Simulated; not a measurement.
A relaxed cell of TiBr3 is given with its symmetry left out. The cell was found from a structure generator's guess, not taken from experiment.

Level of theory: DFT PBE, scalar-relativistic, plane waves, PAW. Cutoff 420 eV, Γ-centred mesh, Gaussian smearing, collinear spin.

```xyz
4
Lattice="2.5669 -7.2818 0.0000 2.5669 7.2818 0.0000 0.0000 0.0000 3.6686" Properties=species:S:1:pos:R:3 pbc="T T T"
Ti    0.0000    0.0000    1.8343
Br    2.5669    5.4486    0.0000
Br    2.5669   -5.4486    0.0000
Br    2.5669    0.0000    1.8343
```

Energies over the elements count from the elements' standard structures at the same level, with no fitted energy shifts. The references include crystalline Br.

(1) What space group does it have?

(2) What is its formation energy per atom?

(3) Is it a metal?

(4) Which magnetic moments does it keep?

## Answers

(1) Cmmm (No. 65). Conventional cell: a = 5.134 Å, b = 14.564 Å, c = 3.669 Å. Ti has 6 Br at 2.57–2.59 Å; around Br on a site of symmetry m2m lie 2 Ti at 2.59 Å; around Br on a site of symmetry mmm lie 2 Ti at 2.57 Å.

(2) −1.16 eV/atom. It lies below the elements, which doesn't yet make it stable against other compounds or structures.

(3) Yes, bands cross the Fermi level on the 10×10×12 mesh.

(4) 0.25 μB per atom net, the space between the atoms included; by site: Ti 0.8 μB.

The last run used collinear spin, a 10×10×12 mesh (in the run's order of axes) for its 4-atom cell and Gaussian smearing of 0.10 eV. No dispersion correction is applied, so the spacing and binding between layers, chains or molecules are poorly described. In such compounds of Ti a zero gap at this level may well be an artefact, since no Hubbard U is applied. The reference form of Br is held partly by dispersion forces, which this level lacks. The magnetic state reached may not be the lowest. Symmetry constrained the relaxation, so the result can be a saddle point.

Wall times with 4 atoms in the input, where recorded: PBE single point, 3.3 s; PBE cell relaxation, 34 s. They ran on 4 threads of Intel Xeon 6975P-C (Granite Rapids). Launch command: `dft run input.yaml --threads 4 --pin off --max-ram 8192MiB --backend cpu --events-out ev --progress --plain --runs-dir out`. The times give a sense of scale, and aren't a controlled comparison. The hosts were shared, so the times are rough. The program was a development build.
